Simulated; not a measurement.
Computed with an electronic-structure code, DFT PBE, scalar-relativistic, plane waves, PAW. All cells share a 420 eV cutoff and Γ-centred k meshes spaced at most about 0.3 Å⁻¹ (about 0.25 or finer for metals, 2π included). No spin polarisation.

Temperature and zero-point effects are left out.

**Question.** Which of these relaxed structures of Sn₂Sb₃Te is the lowest in energy?
A.

```
CELL_PARAMETERS angstrom
-2.19993 2.19993 9.47342
2.19993 -2.19993 9.47342
2.19993 2.19993 -9.47342
ATOMIC_POSITIONS crystal
Sn 0.32815 0.32815 0.00000
Sn 0.67185 0.67185 0.00000
Sb 0.16342 0.16342 0.00000
Sb 0.83658 0.83658 0.00000
Sb 0.00000 0.00000 0.00000
Te 0.50000 0.50000 0.00000
```

B.

```
CELL_PARAMETERS angstrom
4.46888 0.00000 0.00000
0.00000 4.46888 0.00000
0.00000 0.00000 8.95958
ATOMIC_POSITIONS crystal
Sn 0.50000 0.00000 0.58966
Sn 0.00000 0.50000 0.58966
Sb 0.50000 0.50000 0.27671
Sb 0.00000 0.00000 0.25950
Sb 0.00000 0.00000 0.92767
Te 0.50000 0.50000 0.92785
```

C.

```
CELL_PARAMETERS angstrom
4.40842 0.00000 0.00000
-2.20421 3.81780 0.00000
0.00000 0.00000 10.75742
ATOMIC_POSITIONS crystal
Sn 0.66667 0.33333 0.33524
Sn 0.33333 0.66667 0.66476
Sb 0.33333 0.66667 0.17564
Sb 0.66667 0.33333 0.82437
Sb 0.00000 0.00000 0.50000
Te 0.00000 0.00000 0.00000
```

D.

```
CELL_PARAMETERS angstrom
4.43003 0.00000 0.00000
-2.21501 3.83652 0.00000
0.00000 0.00000 10.80129
ATOMIC_POSITIONS crystal
Sn 0.33333 0.66667 0.17634
Sn 0.66667 0.33333 0.82366
Sb 0.33333 0.66667 0.66488
Sb 0.00000 0.00000 0.50000
Sb 0.66667 0.33333 0.33511
Te 0.00000 0.00000 0.00000
```

**Answer.** D. The next of these, A, lies 24 meV/atom higher. Forms: D P-3m1; A I4/mmm; C P-3m1; B P4mm. Counting Sb or Te atoms around Sn (for each partner element, those within 1.25 times its shortest distance or 1.15 times the sum of covalent radii, where it is the nearest in units of that sum or under 1.3; the shortest distance is added where it exceeds 1.18 times the sum of covalent radii): D has Sn 6; A has Sn 6; C has Sn 6; B has Sn 6 from 3.6 Å. B holds Sb–Sb pairs (shortest 2.97 Å) (bonds between like non-metal atoms; other contacts aren't counted). All come from invented guesses.

The k mesh leaves some 4 meV/atom of noise in the energy of each metallic cell. These runs have no spin–orbit coupling, which can matter for Sb and Te. Cells relaxed within their symmetry can be saddle points. Some candidate types were left out of the draw beforehand, so a known form may be missing.
